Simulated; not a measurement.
Method: DFT PBE, scalar-relativistic, plane waves, PAW. Settings: cutoff 420 eV, Γ-centred meshes spaced at most about 0.3 Å⁻¹, and about 0.25 Å⁻¹ or finer for metals (2π included), Gaussian smearing. Spin is collinear in cells that carry moments; the others ran without spin or lost their moments.

Each guess is relaxed in cell and atoms at zero pressure, on a coarse mesh first where it starts far from rest and then on a converged one. The steps can't lower the symmetry of the start, but it can rise. Energies are static (0 K, no zero-point motion).

Two unrelaxed guesses for Sc₂TaF₃:

Guess 1.

```
CELL_PARAMETERS angstrom
4.54452 0.00000 0.00000
0.00000 4.54452 0.00000
0.00000 0.00000 5.15312
ATOMIC_POSITIONS crystal
Sc 0.50000 0.50000 0.00000
Sc 0.00000 0.00000 0.50000
Ta 0.50000 0.50000 0.50000
F 0.50000 0.00000 0.00000
F 0.00000 0.50000 0.00000
F 0.00000 0.00000 0.00000
```

Guess 2.

```
CELL_PARAMETERS angstrom
2.26106 -5.01977 0.00000
2.26106 5.01977 0.00000
0.00000 0.00000 3.53415
ATOMIC_POSITIONS crystal
Sc 0.65626 0.34374 0.50000
Sc 0.34374 0.65626 0.50000
Ta 0.00000 0.00000 0.00000
F 0.14783 0.85217 0.50000
F 0.85217 0.14783 0.50000
F 0.50000 0.50000 0.00000
```

Question: Do they relax into the same structure? If not, which is lower?

Answer: No. Guess 2 ends lower, by 0.79 eV/atom. Guess 1: P4/mmm at 17.7 Å³/atom → P4/mmm at 16.9 Å³/atom; Guess 2: Cmmm at 13.4 Å³/atom → Cmmm at 15.5 Å³/atom. Counting F atoms around Sc and Ta (those within 1.25 times the shortest such distance or 1.15 times the sum of covalent radii; a plus sign parts nearer from farther groups; the shortest distance is added where it is long for a bond; a slash parts the counts of unlike sites), the end of guess 1 has Sc 2/4, Ta 8+8 from 3.4 Å and the end of guess 2 has Sc 3, Ta 2. End of guess 1. Conventional cell: a = 4.411 Å, c = 5.209 Å. Around Sc on its first site lie 2 F at 2.60 Å and 4 Ta at 3.12 Å; Ta is surrounded by 2 Sc at 2.60 Å and 4 Sc at 3.12 Å; around F on a site of symmetry mmm lie 2 F at 2.21 Å and 2 Sc at 2.21 Å; 2 more sites not described. End of guess 2. Conventional cell: a = 4.092 Å, b = 15.243 Å, c = 2.983 Å. Around Sc lie 3 F at 2.12–2.24 Å, 2 F at 2.74 Å, 2 Sc at 2.98 Å and 4 Ta at 3.42 Å; Ta is surrounded by 2 F at 2.05 Å, 2 Ta at 2.98 Å and 8 Sc at 3.42 Å; F on a site of symmetry m2m has 3 Sc at 2.12–2.24 Å and 2 F at 2.38 Å; 1 more site not described.

Ends held by symmetry can be saddle points. These runs have no spin–orbit coupling, which can matter for Ta. Another magnetic order may lie lower.
